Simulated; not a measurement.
Surface calculation: fcc Ir (111), 5 layers

The slab is cut from the fcc crystal, the stable phase, as relaxed on PAW files (14.21 Å³/atom), with 16 Å of vacuum and a dipole correction:

```
Ir
1.0
     2.71887    0.00000    0.00000
    -1.35943    2.35461    0.00000
     0.00000    0.00000   24.87980
Ir
5
Direct
  0.83333 0.16667 0.32155
  0.16667 0.83333 0.41077
  0.50000 0.50000 0.50000
  0.83333 0.16667 0.58923
  0.16667 0.83333 0.67845
```

Computed with an electronic-structure code; functional r²SCAN, scalar-relativistic. Settings: a Γ-centred 17×17×1 k mesh, Fermi–Dirac smearing of 0.05 eV, no spin polarisation. Methods: LAPW: all electrons, basis error target 1 meV/atom; PAW: frozen-core files, cutoff 500 eV.

The bulk energy comes from a cell in the slab's orientation on a 17×17×6 mesh. The surface energy is (E(slab) − N·E(bulk))/2A at zero smearing, the mean of both faces; thin slabs carry quantum-size effects.

Spin–orbit coupling is left out, which matters for the heavy atoms. The PAW files were made under PBE.

Question: As cut, the LAPW slab lies 2.051 eV above 5 atoms of bulk. What surface energy is that?

Answer: Over two faces of 6.40 Å² it is 160.2 meV/Å², and times 16.02 J/m² per eV/Å² that gives γ = 2.566 J/m².

Question: What do relaxation and the other method give, and what work function comes out?

Answer: 

| method | γ as cut (J/m²) | γ relaxed (J/m²) | Φ as cut (eV) | Φ relaxed (eV) |
| --- | --- | --- | --- | --- |
| LAPW | 2.566 | 2.534 | 5.60 | 5.58 |
| PAW | 2.567 | 2.532 | 5.59 | 5.58 |

Question: How do the spacings between the planes relax?

Answer: From the bottom face up: d12 -2.2 % of 2.220 Å, d23 -0.2 % of 2.220 Å, d34 -0.2 % of 2.220 Å, d45 -2.2 % of 2.220 Å.

Question: What changes if the vacuum is set to 13 Å?

Answer: LAPW then gives: no gap, work function 5.58 eV; PAW: no gap, work function 5.58 eV. The program warns that the vacuum is too thin.

Question: What changes if the images along the normal are cut off in place of the dipole correction?

Answer: LAPW then gives: no gap, work function 5.58 eV; PAW: no gap, work function 5.58 eV.

Question: A 4f core hole is made on one atom of each kind in every 1×1 cell (PAW hole dataset, neutral cell, valence without spin). What does it cost by layer?

Answer: layer 1 61.63 eV, layer 2 62.26 eV, layer 3 62.25 eV. Shifts between layers mean more than the absolute values, and a whole layer of holes screens otherwise than one hole.

Question: In the relaxed 1×1 cell, replace the outer, then the middle Ir by Pt, which changes a whole layer. What shift does this Z+1 picture give?

Answer: E(outer) − E(middle) = -0.57 eV by LAPW and -0.57 eV by PAW; a positive value puts the surface line at higher binding energy.

Run times: 15 timed runs behind this (inputs of 3 to 5 atoms) needed 6.6 s to 3.5 min of wall time each (median 59 s), on 2 threads of Intel Xeon 6975P-C (Granite Rapids). Launch command: `dft run input.yaml --threads 2 --pin off --max-ram 4096MiB --backend cpu --events-out ev --progress --plain --runs-dir out`. The hosts were shared with other jobs. The program was a development build.
